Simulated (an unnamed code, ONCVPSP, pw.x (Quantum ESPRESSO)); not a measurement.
# What a changed setting does to a pw.x run (sc Pb)

Potential: optimised norm-conserving Vanderbilt (ONCV), ONCVPSP 4.0.1, PBE; core [Kr] 4d10 4f14, reference 5s2 5p6 5d10 6s2 6p2; waves: 5s+6s: rc 1.40 bohr, ncon 4, nbas 7, qcut 9 1/bohr, 2 projectors; 5p+6p: rc 1.85 bohr, ncon 4, nbas 9, qcut 7.5 1/bohr, 2 projectors; 5d: rc 2.05 bohr, ncon 4, nbas 9, qcut 8.3 1/bohr, 2 projectors, debl 2.8 Ha; local part: polynomial inside 1.25 bohr (lpopt 2, dvloc0 2.5 Ha); core correction: Teter function, fcfact 1.75, rcfact 1.25.

The reference run (k-mesh 10³, cutoffs 85/340 Ry, Fermi–Dirac 0.01 Ry, mixing_beta 0.4, conv_thr 1e-9, no spin) gives -0.14 GPa at 34.553 Å³/atom, where all-electron LAPW gives -0.11 GPa. This run, with its own iteration cap, changes electron_maxstep to 2, a wrong or extreme entry chosen on purpose.

```
&control
  calculation='scf', prefix='x', pseudo_dir='./', outdir='./tmp', tstress=.true., disk_io='none'
/
&system
  ibrav=0, nat=1, ntyp=1, ecutwfc=85, ecutrho=340, nbnd=20,
  occupations='smearing', smearing='fd', degauss=0.01
/
&electrons
  conv_thr=1e-09, mixing_beta=0.4, electron_maxstep=2
/
ATOMIC_SPECIES
Pb 1.0 Pb.UPF
CELL_PARAMETERS angstrom
  3.25708121 0.00000000 0.00000000
  0.00000000 3.25708121 0.00000000
  0.00000000 0.00000000 3.25708121
ATOMIC_POSITIONS crystal
Pb 0.0000 0.0000 0.0000
K_POINTS automatic
10 10 10 0 0 0
```

```bash
pw.x < Pb.scf.in > Pb.scf.out
```

Task: How does the run end?

Result: It does not reach self-consistency within its iteration cap.

```
Message from routine setup:
     using ibrav=0 with symmetry is DISCOURAGED, use correct ibrav instead
     lattice parameter (alat)  =       6.1550  a.u.
     unit-cell volume          =     233.1752 (a.u.)^3
     number of electrons       =        22.00
     number of Kohn-Sham states=           20
     kinetic-energy cutoff     =      85.0000  Ry
     charge density cutoff     =     340.0000  Ry
     scf convergence threshold =      1.0E-09
     Exchange-correlation= PBE
     number of k points=    56  Fermi-Dirac smearing, width (Ry)=  0.0100
     iteration #  1     ecut=    85.00 Ry     beta= 0.40
     total energy              =    -393.73825248 Ry
     estimated scf accuracy    <       0.00265162 Ry
     iteration #  2     ecut=    85.00 Ry     beta= 0.40
     total energy              =    -393.73852261 Ry
     estimated scf accuracy    <       0.00043013 Ry
     convergence NOT achieved after   2 iterations: stopping
     Message from routine punch:
     Nothing written, as per user request (disk_io='none')
```

The run took about 8.1 s on one core of a shared host (AMD EPYC 9R45 96-Core Processor, 96 threads, 376 GiB, load 61).

The version of Quantum ESPRESSO was 7.5.
